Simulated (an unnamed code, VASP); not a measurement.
## MoS2 in VASP and in the unnamed code

```
CELL_PARAMETERS angstrom
3.14619 0.00000 0.00000
-1.57309 2.72468 0.00000
0.00000 0.00000 24.52000
ATOMIC_POSITIONS crystal
S 0.66667 0.33333 0.31692
S 0.66667 0.33333 0.44348
Mo 0.33333 0.66667 0.38021
```

Alike in both runs: task single point; functional PBEsol; dispersion D3(BJ); k mesh 12 × 12 × 1; occupations gaussian, width 0.04 eV; no spin polarisation.

|  | VASP | unnamed code |
| --- | --- | --- |
| version | VASP 6.6.1 | unnamed code |
| potentials or method | VASP PAW PBE potentials, release 64 (S, Mo_sv) | scalar-relativistic, plane waves, PAW |
| plane-wave cutoff (eV) | 520 | 420 |
| valence electrons in the cell | 26 | 26 |

|  | VASP | unnamed code | unnamed code less VASP |
| --- | --- | --- | --- |
| gap on the k mesh at the Fermi level (eV) | 1.78 | 1.78 | -0.005 |
| least direct gap on the mesh (eV) | 1.78 | 1.78 | -0.005 |
| rms of the force components (eV/Å) | 0.021 | 0.020 | -0.0008 |

Caveats: the PAW data sets were made with another functional, which shifts forces and pressure a little (VASP). PBEsol gaps usually lie below the measured ones, often by a third to a half.

Run times:

|  | VASP | unnamed code |
| --- | --- | --- |
| wall time | not given | 3.6 s |
| run on | 1 core | 2 threads |
| processor | Intel Xeon 6975P-C (Granite Rapids) | Intel Xeon Platinum 8488C (Sapphire Rapids) |
| launch command | `mpirun -np 1 vasp_std > vasp.out` | `dft run input.yaml --threads 2 --pin off --max-ram 5120MiB --backend cpu --events-out ev --progress --plain --runs-dir out` |

Each time is that of a single run on a host shared with other jobs, which can slow it. A time includes anything else that the run computed. The unnamed code was a development build. These times show the scale of the cost.
